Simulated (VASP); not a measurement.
# Li2Se: single point with PBE

The system is Li2Se.

```
Se Li
1.0
    -0.07983    2.91369    2.91369
     2.91369   -0.07983    2.91369
     2.91369    2.91369   -0.07983
Se Li
1 2
Cartesian
  0.0000 0.0000 0.0000
  1.4525 1.4525 1.4525
  4.2951 4.2951 4.2951
```

The cell was built by a generator and needn't be a form met in nature.

The cell isn't the ideal one: shear_111 strain -4.0%.

```yaml
Program: VASP 6.6.1
Task: single point
Functional: PBE
Potentials_or_basis: VASP PAW PBE potentials, release 64 (Se, Li_sv)
Cutoff: 520 eV
k_mesh: 8 × 8 × 8
Occupations: fermi-dirac, width 0.02 eV
Spin: no spin polarisation
```

* Band gap on the k mesh: 2.80 eV, indirect (least direct gap 3.45 eV)

Forces in eV/Å, atoms in the order of the input:
```
Se   0.000  0.000  0.000
Li  -0.002 -0.002 -0.002
Li   0.002  0.002  0.002
```

Levels at points of the mesh, in eV from the valence-band top:
| k point | band 3 | band 4 | band 5 | band 6 | band 7 | band 8 | band 9 | band 10 |
| --- | --- | --- | --- | --- | --- | --- | --- | --- |
| (0.00, 0.00, 0.00) | -11.65 | -0.18 | -0.18 | 0.00 | 3.45 | 5.37 | 5.37 | 5.88 |
| (0.50, 0.00, 0.00) | -11.26 | -3.20 | -0.68 | -0.60 | 5.20 | 5.86 | 6.03 | 8.01 |
| (0.50, 0.50, 0.00) | -11.12 | -2.52 | -1.77 | -1.54 | 2.80 | 6.19 | 10.48 | 10.49 |
| (0.50, 0.50, 0.50) | -11.19 | -3.18 | -0.81 | -0.81 | 5.13 | 5.63 | 5.63 | 7.99 |

It took 22 s on 1 thread of Intel(R) Xeon(R) 6975P-C (Granite Rapids) (shared host), peak memory 0.19 GiB.

 A k mesh can miss the band edges.
